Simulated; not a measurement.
## From the elastic tensor of Cd$_{4}$TeSe$_{3}$ to moduli and sound speeds

All numbers below come from DFT PBE, scalar-relativistic, plane waves, PAW. Plane waves to 420 eV; Γ-centred k mesh 6×6×6; fixed occupations. No spin polarisation.

Space group P-43m (No. 215), cubic, a = 6.302 Å. Cd is surrounded by 3 Se at 2.70 Å and 1 Te at 2.82 Å; around Te lie 4 Cd at 2.82 Å; Se has 4 Cd at 2.70 Å.

The cell was found from a structure generator's guess, not taken from experiment. Spin–orbit coupling is left out, which matters for heavy elements.

Relaxed-ion constants (GPa, on the Cartesian axes of the calculation):
```
53.5 36.2 36.2  0.0  0.0  0.0
36.2 53.5 36.2  0.0  0.0  0.0
36.2 36.2 53.5  0.0  0.0  0.0
 0.0  0.0  0.0 20.5  0.0  0.0
 0.0  0.0  0.0  0.0 20.5  0.0
 0.0  0.0  0.0  0.0  0.0 20.5
```

Density 5.401 g/cm³; 8 atoms in 250.32 Å³.

With S = C⁻¹: B_V = (C11+C22+C33+2(C12+C13+C23))/9, G_V = (C11+C22+C33−C12−C13−C23+3(C44+C55+C66))/15, 1/B_R = S11+S22+S33+2(S12+S13+S23), 15/G_R = 4(S11+S22+S33−S12−S13−S23)+3(S44+S55+S66); Hill is their mean. Then v_l = √((B+4G/3)/ρ), v_t = √(G/ρ), v_m = [(2/v_t³+1/v_l³)/3]^(−1/3) and Θ = (ħ/k_B)·v_m·(6π²n/V)^(1/3) for n atoms in the volume V; E = 9BG/(3B+G), ν = (3B−2G)/(2(3B+G)) and A^U = 5G_V/G_R + B_V/B_R − 6.

```
Bulk modulus, Voigt / Reuss / Hill          : 42.0 / 42.0 / 42.0 GPa
Shear modulus, Voigt / Reuss / Hill         : 15.7 / 13.2 / 14.5 GPa
Young's modulus                             : 39 GPa
Poisson ratio                               : 0.345
Pugh ratio B/G                              : 2.90 (over 1.75, the rule of thumb for ductile)
Universal anisotropy index                  : 0.95
Longitudinal and transverse sound speeds    : 3368 and 1638 m/s
Debye temperature from the mean sound speed : 174 K
```

The PBE elastic-constant run behind this (8 atoms in its input) took 5.7 min on 4 threads of Intel Xeon 6975P-C (Granite Rapids), with a peak memory of 2.2 GiB. Command: `dft run input.yaml --threads 4 --pin off --max-ram 8192MiB --backend cpu --events-out ev --progress --plain --runs-dir out`. The host was shared with other jobs. The program was a development build.
